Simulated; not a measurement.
Method: DFT PBE, scalar-relativistic, plane waves, PAW. All cells share a 420 eV cutoff and Γ-centred k meshes spaced about 0.3 Å⁻¹ or finer (0.25 for metals, 2π included). No spin polarisation.

Temperature and zero-point effects are left out.

Compare these two cells of Ta3BiO3, each relaxed at this level.

A.

```
Ta Bi O
1.0
     5.10098    0.00000    0.00000
     1.96330    4.76708    0.00000
     1.83244    1.87786    4.70646
Ta Bi O
3 1 3
Direct
  0.55940 0.15766 0.56370
  0.50731 0.81295 0.15258
  0.28670 0.63559 0.83561
  0.94214 0.56232 0.49618
  0.32138 0.98474 0.45976
  0.84524 0.91076 0.84852
  0.55224 0.42158 0.12925
```

B.

```
Ta Bi O
1.0
     3.99052   -3.14715    0.00000
     3.99052    3.14715    0.00000
    -2.98137    0.00000    4.88989
Ta Bi O
3 1 3
Direct
  0.35225 0.35225 0.87118
  0.74812 0.29279 0.56764
  0.29279 0.74812 0.56764
  0.79584 0.79584 0.05335
  0.04388 0.49264 0.55116
  0.49264 0.04388 0.55116
  0.44862 0.44862 0.26577
```

Question: Which is lower in energy, and by how much?

Answer: B is lower, by 103 meV/atom. A has space group P1 (No. 1), 16.3 Å³/atom and no gap on its mesh; B has space group Cm (No. 8), 17.5 Å³/atom and no gap. Counting O atoms around Bi and Ta (those within 1.25 times the shortest such distance or 1.15 times the sum of covalent radii, 1.27 where that leaves under three; the shortest distance is added where it exceeds 1.18 times the sum of covalent radii), A has Ta 3, Bi 8 from 2.9 Å and B has Ta 3, Bi 12 from 3.3 Å. The lower one is the more open, so pressure narrows the difference. In A, around Ta on its first site lie 3 O at 2.08–2.12 Å, 1 Ta at 2.83 Å, 3 Ta at 3.04–3.07 Å and 3 Bi at 3.05–3.20 Å; Bi has 8 Ta at 2.91–3.31 Å and 8 O at 2.92–3.33 Å; O on its first site has 3 Ta at 2.01–2.08 Å, 2 O at 2.57–2.64 Å, 1 Bi at 2.92 Å, 1 Bi at 3.10 Å and 1 Bi at 3.33 Å; 4 more sites not described. In B, Ta on a site of symmetry m is surrounded by 1 O at 1.97 Å, 2 O at 2.13 Å, 2 Ta at 2.86 Å, 2 Ta at 3.05 Å, 1 Bi at 3.13 Å and 2 Bi at 3.42 Å; around Bi lie 2 Ta at 2.87 Å, 3 Ta at 3.05–3.13 Å, 7 O at 3.27–3.56 Å and 2 Ta at 3.42 Å; O on a site of symmetry 1 has 3 Ta at 1.97–2.13 Å, 2 O at 2.80–2.82 Å, 1 O at 3.03 Å, 2 Bi at 3.27–3.44 Å and 1 Ta at 3.46 Å; 2 more sites not described. Both come from trial cells of a structure search.

Spin–orbit coupling, which can matter for Bi and Ta, is left out. The zero gap of P1 may come from the functional, which often closes small gaps, or the cell may be a true semimetal. Trial moments fell under 0.15 μB along the way in Cm; another start might hold them. With atoms moved at random, B came back. A had no clear such test and can be a saddle point.

Wall times, where recorded: PBE single point (2 runs, 7 atoms), 24 s each on one thread; PBE cell relaxation (2 runs, 7 atoms), 2.3 to 5.4 min each on one thread; PBE phonon run, 40 min on 3 threads. They ran on Intel Xeon 6975P-C (Granite Rapids). Launch command of the longest: `dft run input.yaml --threads 3 --pin off --max-ram 7680MiB --backend cpu --events-out ev --progress --plain --runs-dir out`. Each time covers all that its run computed. The hosts were shared, and the program was a development build.
